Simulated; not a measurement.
# ZrS: the cost of one run

Computed with an electronic-structure code (DFT PBE with spin–orbit coupling, plane waves, PAW, unless a step's input says otherwise).

2 further runs of the same task are left out: 1 for a known fault of the program, 1 that didn't finish.

## (1) The starting structure

Symmetry: Fm-3m, No. 225, cubic system. Conventional cell: a = 5.228 Å, b = 5.228 Å, c = 5.228 Å, α = 90.00°, β = 90.00°, γ = 90.00°. Zr (site symmetry m-3m) is surrounded by 6 S at 2.61 Å. S (site symmetry m-3m) is surrounded by 6 Zr at 2.61 Å.

Coordinates:

```
Zr S
1.0
     0.00000    2.61407    2.61407
     2.61407    0.00000    2.61407
     2.61407    2.61407    0.00000
Zr S
1 1
Cartesian
  2.6141 2.6141 2.6141
  0.0000 0.0000 0.0000
```

This cell comes from an earlier session at PBE with spin–orbit coupling: 17.863 Å³/atom at -0.09 GPa, on a 12×12×12 mesh.

Volume factors to run: 0.980, 1.020, 0.960, 1.040, 1.070.

## (2) Volume × 0.980

input.yaml

```yaml
crystal:
  lattice:
    - [0.0, 2.5965281348, 2.5965281348]
    - [2.5965281348, 0.0, 2.5965281348]
    - [2.5965281348, 2.5965281348, 0.0]
  atoms:
    - { symbol: Zr, position: [0.5, 0.5, 0.5] }
    - { symbol: S, position: [0.0, 0.0, 0.0] }
basis:
  ecutwfc: 420
  ecutrho_ratio: 4
kpoints:
  mp_grid: { grid: [12, 12, 12] }
hamiltonian:
  xc: pbe
scf:
  occupations: { method: gaussian, width: 0.05 }
output:
  forces: true
  stress: true
  eigenvalues: true
  populations: true
magnetization:
  noncollinear: true
  spin_orbit: true
```

Run with:

```
$ dft run input.yaml --threads 4 --pin off --max-ram 7168MiB --backend cpu --events-out ev --progress --plain --runs-dir out
```

Q: Estimate wall time and peak memory on 4 threads of Arm Neoverse V2, shared host.

About 4.8 s, with a peak of 0.54 GiB.
